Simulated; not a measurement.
# Relaxing an invented TaSeS structure

The calculation used DFT PBE+D3(BJ), scalar-relativistic, plane waves, PAW. Cutoff 420 eV, Gaussian smearing, Γ-centred meshes. Cell and atoms relax on a converged mesh. In metals the finer mesh still leaves noise of several meV/atom or more. The steps can't lower the symmetry of their start. No spin polarisation in the relaxation; trial moments died out in a coarse test.

The guess for TaSeS was made by a generator: sheets of the TaSeS type stacked in turn (P-3m1, No. 164) (elements of the layers in order: TaSeS (TaSeS type), TaSeS (TaSeS type)). A sheet's type names the database crystal that the layer was cut from.

```xyz
6
Lattice="3.4333 0.0000 0.0000 -1.7167 2.9733 0.0000 0.0000 0.0000 12.5403" Properties=species:S:1:pos:R:3 pbc="T T T"
Ta    0.0000    0.0000    9.2585
Ta    0.0000    0.0000    3.2818
Se    1.7167    0.9911   10.9653
Se    0.0000    1.9822    1.5750
S     0.0000    1.9822    7.7551
S     1.7167    0.9911    4.7851
```

The zero of energy is the elements' standard structures at the same level; no fitted shifts are applied.

Task: Where does the relaxation end?

Result: The symmetry stays P-3m1 (No. 164). The volume per atom shrinks by 7.2 %, from 21.3 to 19.8 Å³. The shortest distance goes from 2.49 Å (Ta–S) to 2.47 Å (Ta–S). Conventional cell: a = 3.386 Å, c = 11.959 Å. Ta has 3 S at 2.47 Å and 3 Se at 2.59 Å; Se has 3 Ta at 2.59 Å; S is surrounded by 3 Ta at 2.47 Å.

```xyz
6
Lattice="3.3862 0.0000 0.0000 -1.6931 2.9325 0.0000 0.0000 0.0000 11.9587" Properties=species:S:1:pos:R:3 pbc="T T T"
Ta    0.0000    0.0000    8.8190
Ta    0.0000    0.0000    3.1397
Se    1.6931    0.9775   10.5231
Se    0.0000    1.9550    1.4356
S     0.0000    1.9550    7.3151
S     1.6931    0.9775    4.6436
```

Task: Give its energy and gap.

Result:

| Property | Result |
| --- | --- |
| Formation energy | −0.94 eV/atom |
| Gap on the 12×12×4 mesh of the 6-atom cell | 0 eV (a metal) |

It lies below the elements, which doesn't yet make it stable against other compounds or structures.

The last run used Gaussian smearing of 0.10 eV. These runs have no spin–orbit coupling, which can matter for Ta. A structure relaxed within its symmetry needn't be a true minimum. In all, the 3 runs took 100 s on 1 thread of Intel(R) Xeon(R) 6975P-C (Granite Rapids) (shared host).
